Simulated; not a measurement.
Computed with DFT PBE, scalar-relativistic, plane waves, PAW. All cells share a 420 eV cutoff and Γ-centred k meshes spaced at most about 0.3 Å⁻¹ (about 0.25 or finer for metals, 2π included). No spin polarisation.

Temperature and zero-point effects are left out.

Two relaxed structures of Mo₂Cl:

A.

Space group P4/nmm:1 (No. 129). a = 3.118 Å, b = 3.118 Å, c = 11.976 Å, α = 90.00°, β = 90.00°, γ = 90.00°
| atom | site | symmetry | x | y | z |
| --- | --- | --- | --- | --- | --- |
| Mo | 2c | 4mm | 0.5000 | 0.0000 | 0.8060 |
| Mo | 2c | 4mm | 0.0000 | 0.5000 | 0.9339 |
| Cl | 2c | 4mm | 0.0000 | 0.5000 | 0.6614 |

B.

Space group P-3m1 (No. 164). a = 3.089 Å, b = 3.089 Å, c = 13.820 Å, α = 90.00°, β = 90.00°, γ = 120.00°
```tsv
atom	site	symmetry	x	y	z
Mo	2c	3m.	0.0000	0.0000	0.7827
Mo	2d	3m.	0.3333	0.6667	0.0722
Cl	2d	3m.	0.3333	0.6667	0.6512
```

Question: Which form is favoured at zero pressure, and by what margin per atom?

Answer: A is lower, by 13 meV/atom. A has space group P4/nmm (No. 129), 19.4 Å³/atom and no gap on its mesh; B has space group P-3m1 (No. 164), 19.0 Å³/atom and no gap. Counting Cl atoms around Mo (those within 1.25 times the shortest such distance or 1.15 times the sum of covalent radii; a plus sign parts nearer from farther groups; the shortest distance is added where it is long for a bond; a slash parts the counts of unlike sites), A has Mo 1 from 3.3 Å/4 and B has Mo 3/3+3 from 4.2 Å. Both come from invented guesses.

For metals, differences of a few meV/atom aren't resolved. No dispersion correction is applied, so the spacing and binding between layers, chains or molecules are poorly described (P4/nmm, P-3m1), and this can change margins and order among such cells. Cells relaxed within their symmetry can be saddle points.

Both structures are metal slabs four Mo layers thick, capped on each side by Cl, and they differ mainly in how the metal is packed. In A the Mo layers stack as in a slightly distorted bcc (001) film, with Cl above fourfold hollows. In B they are triangular layers in an fcc-like sequence, strongly compressed along the stacking axis, with Cl in threefold hollows. The preference for A probably reflects the roughly half-filled d band of a group 6 metal, which favours bcc packing. Chlorine seems to pull the other way: its contacts to the outer Mo are of normal bond length in B but stretched in A, which may be why the margin is only 13 meV/atom. The absence of a gap fits the extended Mo–Mo bonding and the few electrons taken up by Cl. The ordering doesn't show that Mo₂Cl can exist, since decomposition into Mo and the cluster-based dichloride, the lowest well-established chloride, wasn't tested.
